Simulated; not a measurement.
An input:

```yaml
crystal:
  lattice:
    - [-1.7424322326, 1.7424322326, 1.7424322326]
    - [1.7424322326, -1.7424322326, 1.7424322326]
    - [1.7424322326, 1.7424322326, -1.7424322326]
  atoms:
    - { symbol: Ta, position: [0.0, 0.0, 0.0] }
hamiltonian:
  xc: blyp
  pseudopotentials:
    kind: paw
    paw:
      Ta: "pseudopotentials/Ta.paw"
basis:
  ecutwfc: 420
  fft_grid_basis: typed
kpoints:
  mp_grid: { grid: [22, 22, 22], shift: [0, 0, 0] }
magnetization:
  spin_polarized: false
scf:
  occupations: { method: fermi_dirac, width: 0.1 }
output:
  stress: true
```

Terminal output

```
Engine: dft, x86_64-unknown-linux-gnu
Pseudopotentials: kind: paw
Pseudopotential: Ta, paw, valence charge 13, recommended cutoff 420 eV (normal) 
Functional definition: BLYP
  parameter beta = 0.0042
  parameter a = 0.04918
  parameter b = 0.132
  parameter c = 0.2533
  parameter d = 0.349
  exchange = b88_x(beta = beta)
  correlation = lyp_c(a = a, b = b, c = c, d = d)
Crystal: 1 atoms, lattice volume = 21.161 Å³
Basis set: ecut = 420 eV, 381 PW (Γ), exchange–correlation on 48×48×48 points (8 copies of the dense FFT grid, shifted against one another)
Bands: 11, of which v1, the nominal top of the filled ones, is band 7 counted from 1 (6 counted from 0)
Symmetry: 48 space group operations
Space group: Im-3m (ITA 229), of the structure as read, at distance tolerance 2.8e-5 Å
k-points: 328 of 10648
Non-local potential: Ta, projectors of the file, l = 0: 3, l = 1: 2, l = 2: 2, l = 3: 1
PAW form: soft (Blöchl's): semilocal exchange-correlation on the pseudo side does not see the compensation charge
PAW frozen core: Ta, regenerated for the run's functional, and the local potential with it (the file was generated under x = pbe(κ = 0.804, μ = 0.2195149727645171), c = pbe(β = 0.06672455060314922))
PAW one-centre angular grid: Ta, 590 points (default); XC on 64 Gauss nodes
Initial density: superposition of atomic densities (neutral atoms: chi_scale 0, normalization atom), corrected by the library's trained network
Initial wavefunctions: pseudopotential atomic-orbital guess
Functional: x = b88, c = lyp
SCF iter   1: F=—  HF=-9956.002773 eV  |F-HF|=—  |Δ(HF+E_count)|=         —  Δρ=8.26e-3  dr2=1.62e-2  ethr=1.77e-3  ⟨swp⟩=5.1  Hψ=20080  notcnv=0
SCF iter   2: F=—  HF=-9955.998595 eV  |F-HF|=—  |Δ(HF+E_count)|=   4.18e-3  Δρ=2.71e-3  dr2=9.58e-4  ethr=1.25e-4  ⟨swp⟩=1.4  Hψ=6579  notcnv=0
SCF iter   3: F=—  HF=-9955.998832 eV  |F-HF|=—  |Δ(HF+E_count)|=   2.37e-4  Δρ=8.54e-4  dr2=8.11e-5  ethr=7.37e-6  ⟨swp⟩=1.5  Hψ=4029  notcnv=0
SCF iter   4: F=—  HF=-9955.998893 eV  |F-HF|=—  |Δ(HF+E_count)|=   6.12e-5  Δρ=7.66e-5  dr2=4.29e-7  ethr=6.24e-7  ⟨swp⟩=2.0  Hψ=4408  notcnv=0
iter 5 did not close the SCF: its close was put off for the readings that it lacked (scf_convergence_deferred on its scf_iter line)
SCF iter   5: F=-9955.998894 eV  HF=-9955.998894 eV  |F-HF|=1.56e-8  |Δ(HF+E_count)|=   9.71e-7  Δρ=1.07e-5  dr2=1.90e-8  ethr=3.30e-9  ⟨swp⟩=2.3  Hψ=5254  notcnv=0
SCF iter   6: F=-9955.998894 eV  HF=-9955.998894 eV  |F-HF|=1.27e-10  |Δ(HF+E_count)|=   8.00e-9  Δρ=1.14e-6  dr2=2.12e-10  ethr=1.46e-10  ⟨swp⟩=1.9  Hψ=12229  notcnv=0
SCF 1 converged in 6 iterations: F = -9955.998894 eV  dr2 = 2.12e-10
SCF converged after 6 iterations
Free energy (F): -9955.998894 eV
Harris-Foulkes:  -9955.998894 eV  (|F-HF|=1.27e-10)
Internal energy: -9955.945812 eV  (E = F + TS)
E sigma→0 (E₀):  -9955.972353 eV
Entropy (-TS):   -0.053083 eV (-53.083 meV/atom)
Fermi energy:    15.993891 eV
--- Per-component energies (eV) ---
  E_band       = -140.201437
  E_kinetic    = 361.531990
  E_local      = -641.591734  (includes V_loc(G=0)·N_el)
  E_nonlocal   = 13.374291
  E_hartree    = 217.686305
  E_xc         = -213.182049
  E_vxc        = -197.455722  (∫ρ·V_xc dr)
  E_paw        = -8423.330190  (= ΣΔE_a)
  E_vpaw       = -111.432676  (= ΣTr[D̂ρ^β])
  E_aug_tail   = 0.000170  (compensation charges beyond the density's cutoff)
  E_ewald      = -1270.669286
  E_core_change = 0.234691  (= ΣΔE_core)
  E_smearing   = -0.053083  (= −TS)
  E_closure    = 0.000000  (closes the sum)
  Σ components = -9955.998894   (vs F -9955.998894, Δ=0.00e0)
--- Stress (GPa, compression-positive) ---
      -16.476380       0.000000      -0.000000
       -0.000000     -16.476380       0.000000
        0.000000      -0.000000     -16.476380
  P = ⅓ Tr σ = -16.4764 GPa (-164.764 kbar)
```

Run time: the BLYP equation of state behind this took 7.4 s of wall time on one thread (processor not recorded). The program was a development build.
